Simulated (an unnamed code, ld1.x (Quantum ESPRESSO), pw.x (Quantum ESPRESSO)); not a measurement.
**Equation-of-state test of one RRKJ potential (H)**

H, norm-conserving RRKJ (Kleinman–Bylander form), made with ld1.x (Quantum ESPRESSO) 7.5 (PBEsol, scalar-relativistic). Core none, reference 1s1. Waves: 2p channel at -0.05 Ry: rc 1.20 bohr; 1s (bound): rc 1.50 bohr. Local part: the s channel. Core correction: none.

Atomic tests: cutoffs needed: 18 Ry and 30 Ry (the cutoffs (Ry, on a coarse ladder) from which the occupation-weighted sum of valence levels, in a spherical-Bessel basis at the reference potential, stays within 10 and 1 mRy of its value at 400 Ry); ghost test: no extra level below or beside the all-electron valence levels (p, s, d, f tested) (spherical-Bessel basis up to 400 Ry, 20 bohr box).

Crystal test: sc H in pw.x 7.5, no spin, 18³ k-points, Fermi–Dirac smearing 0.01 Ry, cutoffs 40/160 Ry. The reference is all-electron LAPW (unnamed code) with the same functional, mesh and smearing; V0 and B0 come from Birch–Murnaghan fits to the pressures at five volumes. Errors are pseudo minus all-electron; Δ is the rms difference of the E(V) curves that follow from these fits, minima aligned, over ±6 % about the mean V0. Mesh and smearing are coarse, so the numbers serve the comparison and aren't converged zero-temperature values; the lattice is a test structure that the element need not adopt.

```csv
V (Å³/atom),P all-electron (GPa),P pseudo (GPa)
2.843,7.51,9.88
2.918,4.24,6.46
2.993,1.30,3.38
3.068,-1.34,0.61
3.143,-3.73,-1.89
```

All-electron: a0 = 1.447 Å (V0 = 3.03 Å³/atom), B0 = 107.4 GPa.

Pseudopotential: mean pressure error (GPa): +2.09; a0 (Å): 1.456; a0 error (%): +0.62; B0 error (%): -1.4; Δ (meV/atom): 1.3. The largest radius (1.50 bohr) exceeds half the bond length (1.36 bohr), so the spheres overlap, which is one possible source of error among others. This is a poor potential for the solid.

Question: At the middle volume, how do free energy and pressure move when the wave cutoff is lowered (ecutrho kept at four times it)?

Answer:

```json
{"cutoff (Ry)": "18", "shift of F (meV/atom)": "+78.5", "shift of P (GPa)": "-10.68"}
{"cutoff (Ry)": "24", "shift of F (meV/atom)": "+19.6", "shift of P (GPa)": "-4.52"}
{"cutoff (Ry)": "32", "shift of F (meV/atom)": "+1.3", "shift of P (GPa)": "-0.61"}
```

The run at the middle volume (220 k-points, 5 iterations) took about 0.8 s on one core of a shared host (Neoverse-V2, 192 threads, 742 GiB, load 61).
